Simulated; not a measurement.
# LuSe: the cost of one run

Computed with an electronic-structure code (DFT PBE, scalar-relativistic, plane waves, PAW, unless a step's input says otherwise).

## (1) The starting structure

Symmetry: Pm-3m, No. 221, cubic system. The conventional cell has a = 3.489 Å, b = 3.489 Å, c = 3.489 Å, α = 90.00°, β = 90.00°, γ = 90.00°. Lu (site symmetry m-3m) is surrounded by 8 Se at 3.02 Å. Around Se (site symmetry m-3m) lie 8 Lu at 3.02 Å.

Structure file:

```cif
data_structure
_symmetry_space_group_name_H-M 'Pm-3m'
_symmetry_Int_Tables_number 221
_cell_length_a 3.4893
_cell_length_b 3.4893
_cell_length_c 3.4893
_cell_angle_alpha 90.000
_cell_angle_beta 90.000
_cell_angle_gamma 90.000
_cell_volume 42.48
loop_
_atom_site_label
_atom_site_type_symbol
_atom_site_symmetry_multiplicity
_atom_site_Wyckoff_symbol
_atom_site_fract_x
_atom_site_fract_y
_atom_site_fract_z
_atom_site_occupancy
Lu1 Lu 1 a 0.00000 0.00000 0.00000 1
Se1 Se 1 b 0.50000 0.50000 0.50000 1
```

This cell comes from an earlier session at PBE: 21.242 Å³/atom at -0.05 GPa, on a 10×10×10 mesh.

The changes: atom 2 (Se) moved 0.12 Å along z; atom 2 (Se) moved 0.12 Å along y; strain e6 = -0.01, atoms carried along; strain e6 = +0.02, atoms carried along; all atoms moved at random (σ = 0.15 Å), cell strained at random (1 %); all atoms moved at random (σ = 0.03 Å), cell strained at random (1 %).

## (2) Atom 2 (Se) moved 0.12 Å along z

File input.yaml:

```yaml
crystal:
  lattice:
    - [3.4893300141, 0.0, 0.0]
    - [0.0, 3.4893300141, 0.0]
    - [0.0, 0.0, 3.4893300141]
  atoms:
    - { symbol: Lu, position: [0.0, 0.0, 0.0] }
    - { symbol: Se, position: [0.5, 0.5, 0.5343905562] }
basis:
  ecutwfc: 420
  ecutrho_ratio: 4
kpoints:
  mp_grid: { grid: [10, 10, 10] }
hamiltonian:
  xc: pbe
scf:
  occupations: { method: gaussian, width: 0.05 }
output:
  forces: true
  stress: true
  eigenvalues: true
  write_density: true
  write_potential: true
  elf: true
  volumetric_format: npy
```

Run with:

```bash
dft run input.yaml --threads 2 --pin off --max-ram 2662MiB --backend cpu --events-out ev --progress --plain --runs-dir out
```

**Question.** How long does this run take on 2 threads of Arm Neoverse V1, shared host, and how much memory does it need?

About 15 s, with a peak of 0.43 GiB.
